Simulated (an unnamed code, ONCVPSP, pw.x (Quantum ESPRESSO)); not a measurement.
# Equation-of-state test of one ONCV potential (antimony (Sb))

- Element: antimony
- Generator: ONCVPSP 4.0.1
- Type: optimised norm-conserving Vanderbilt (ONCV)
- Functional: PBE
- Relativity: scalar-relativistic
- Frozen core: [Ar] 3d10
- Valence charge: 23
- Reference configuration: 4s2 4p6 4d10 5s2 5p3
- Partial waves: 4s+5s: rc 1.50 bohr, ncon 4, nbas 8, qcut 8.5 1/bohr, 2 projectors; 4p+5p: rc 1.65 bohr, ncon 3, nbas 8, qcut 6.8 1/bohr, 2 projectors; 4d: rc 0.95 bohr, ncon 3, nbas 6, qcut 10.6 1/bohr, 2 projectors, debl 2.5 Ha
- Local potential: polynomial inside 0.75 bohr (lpopt 4, dvloc0 3 Ha)
- Core correction: Teter function fitted to the true core (icmod 2), fcfact 0.6

Crystal test: diamond Sb in pw.x 7.5, no spin, 8³ k-points, Fermi–Dirac smearing 0.01 Ry, cutoffs 135/540 Ry. The lattice is a test structure that the element need not adopt, and mesh and smearing are coarse.

pw.x input:

```
&control
  calculation='scf', prefix='x', pseudo_dir='./', outdir='./tmp', tstress=.true., disk_io='none'
/
&system
  ibrav=0, nat=2, ntyp=1, ecutwfc=135, ecutrho=540, nbnd=34,
  occupations='smearing', smearing='fd', degauss=0.01
/
&electrons
  conv_thr=1e-09, mixing_beta=0.4, electron_maxstep=70
/
ATOMIC_SPECIES
Sb 1.0 Sb.UPF
CELL_PARAMETERS angstrom
  0.00000000 3.49779453 3.49779453
  3.49779453 0.00000000 3.49779453
  3.49779453 3.49779453 0.00000000
ATOMIC_POSITIONS crystal
Sb 0.0000 0.0000 0.0000
Sb 0.2500 0.2500 0.2500
K_POINTS automatic
8 8 8 0 0 0
```

```bash
pw.x < Sb.scf.in > Sb.scf.out
```

How does the run end?

It converges; the pressure is -0.04 GPa against -0.01 GPa from all-electron LAPW.  The log shows:

```
     charge density cutoff     =     540.0000  Ry
     scf convergence threshold =      1.0E-09
     Exchange-correlation= PBE
     number of k points=    29  Fermi-Dirac smearing, width (Ry)=  0.0100
     iteration #  1     ecut=   135.00 Ry     beta= 0.40
     total energy              =   -1057.48538070 Ry
     estimated scf accuracy    <       0.01033854 Ry
     iteration #  2     ecut=   135.00 Ry     beta= 0.40
     total energy              =   -1057.48500524 Ry
     estimated scf accuracy    <       0.00306536 Ry
     iteration #  3     ecut=   135.00 Ry     beta= 0.40
     total energy              =   -1057.48514887 Ry
     estimated scf accuracy    <       0.00003580 Ry
     iteration #  4     ecut=   135.00 Ry     beta= 0.40
     total energy              =   -1057.48515493 Ry
     estimated scf accuracy    <       0.00000077 Ry
     iteration #  5     ecut=   135.00 Ry     beta= 0.40
     total energy              =   -1057.48515511 Ry
     estimated scf accuracy    <       0.00000023 Ry
     iteration #  6     ecut=   135.00 Ry     beta= 0.40
     total energy              =   -1057.48515514 Ry
     estimated scf accuracy    <       0.00000005 Ry
     iteration #  7     ecut=   135.00 Ry     beta= 0.40
     total energy              =   -1057.48515515 Ry
     estimated scf accuracy    <          1.4E-09 Ry
     iteration #  8     ecut=   135.00 Ry     beta= 0.40
     the Fermi energy is     7.2866 ev
!    total energy              =   -1057.48515515 Ry
     estimated scf accuracy    <          1.1E-10 Ry
     smearing contrib. (-TS)   =      -0.00640922 Ry
     The total energy is F=E-TS. E is the sum of the following terms:
     one-electron contribution =    -845.58195798 Ry
     hartree contribution      =     401.38461972 Ry
     xc contribution           =    -182.16633742 Ry
     ewald contribution        =    -431.11507025 Ry
     convergence has been achieved in   8 iterations
          total   stress  (Ry/bohr**3)                   (kbar)     P=       -0.37
     Message from routine punch:
     Nothing written, as per user request (disk_io='none')
```

Run time: one of the runs behind this, made with ONCVPSP, took 3 s of wall time on one thread of Intel Xeon 6975P-C. The command was `oncvpsp.x < Sb.dat > Sb.out`. The host was shared, so the time is rough.
